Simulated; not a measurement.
Method: DFT PBE, scalar-relativistic, plane waves, PAW. Settings: cutoff 420 eV, Γ-centred meshes spaced at most about 0.3 Å⁻¹, and about 0.25 Å⁻¹ or finer for metals (2π included), Gaussian smearing. No spin polarisation.

Each guess is relaxed in cell and atoms at zero pressure, on a coarse mesh first where it starts far from rest and then on a converged one. The steps can't lower the symmetry of the start, but it can rise. Energies are static (0 K, no zero-point motion).

Two unrelaxed guesses for Li3B4:

Guess 1.

```yaml
crystal:
  lattice:
    - [5.01131, -1.32045, 0.00000]
    - [5.01131, 1.32045, 0.00000]
    - [-2.15810, 0.00000, 4.23550]
  atoms:
    - { symbol: Li, position: [0.00000, 0.00000, 0.00000] }
    - { symbol: Li, position: [0.25300, 0.25300, 0.30000] }
    - { symbol: Li, position: [0.74700, 0.74700, 0.70000] }
    - { symbol: B, position: [0.10700, 0.10700, 0.44500] }
    - { symbol: B, position: [0.89300, 0.89300, 0.55500] }
    - { symbol: B, position: [0.63700, 0.63700, 0.96900] }
    - { symbol: B, position: [0.36300, 0.36300, 0.03100] }
```

Guess 2.

```yaml
crystal:
  lattice:
    - [-2.16465, 2.16465, 3.27733]
    - [2.16465, -2.16465, 3.27733]
    - [2.16465, 2.16465, -3.27733]
  atoms:
    - { symbol: Li, position: [0.68371, 0.68371, 0.00000] }
    - { symbol: Li, position: [0.31629, 0.31629, 0.00000] }
    - { symbol: Li, position: [0.00000, 0.00000, 0.00000] }
    - { symbol: B, position: [0.75000, 0.25000, 0.50000] }
    - { symbol: B, position: [0.25000, 0.75000, 0.50000] }
    - { symbol: B, position: [0.50000, 0.00000, 0.50000] }
    - { symbol: B, position: [0.00000, 0.50000, 0.50000] }
```

Question: Do they relax into the same structure? If not, which is lower?

Answer: No. Guess 1 ends lower, by 288 meV/atom. Guess 1: C2/m at 8.0 Å³/atom → C2/m at 9.3 Å³/atom; Guess 2: I4/mmm at 8.8 Å³/atom → I4/mmm at 10.3 Å³/atom. Counting B atoms around Li (those within 1.25 times the shortest such distance or 1.15 times the sum of covalent radii; a plus sign parts nearer from farther groups; a slash parts the counts of unlike sites), the end of guess 1 has Li 6/8 and the end of guess 2 has Li 8/4+8. The end of guess 1 holds B–B nets (shortest 1.73 Å); the end of guess 2 holds B–B chains (shortest 1.59 Å). End of guess 1. Conventional cell: a = 8.384 Å, b = 2.916 Å, c = 5.961 Å, β = 117.0°. Li on a site of symmetry 2/m has 6 B at 2.48–2.61 Å, 6 Li at 2.66–2.70 Å and 2 Li at 2.92 Å; Li on a site of symmetry m is surrounded by 6 B at 2.19–2.41 Å, 2 B at 2.56 Å and 3 Li at 2.66–2.70 Å; around B on its first site lie 4 B at 1.73–1.77 Å, 4 Li at 2.19–2.26 Å and 1 Li at 2.48 Å; 1 more site not described. End of guess 2. Conventional cell: a = 4.758 Å, c = 6.347 Å. Around Li on a site of symmetry 4mm lie 2 Li at 2.11–2.12 Å, 4 B at 2.44 Å and 4 B at 2.60 Å; Li on a site of symmetry 4/mmm is surrounded by 2 Li at 2.12 Å, 4 B at 2.38 Å and 8 B at 2.86 Å; around B on a site of symmetry -4m2 lie 2 B at 1.59 Å and 4 Li at 2.44 Å; 1 more site not described.

Ends held by symmetry can be saddle points.
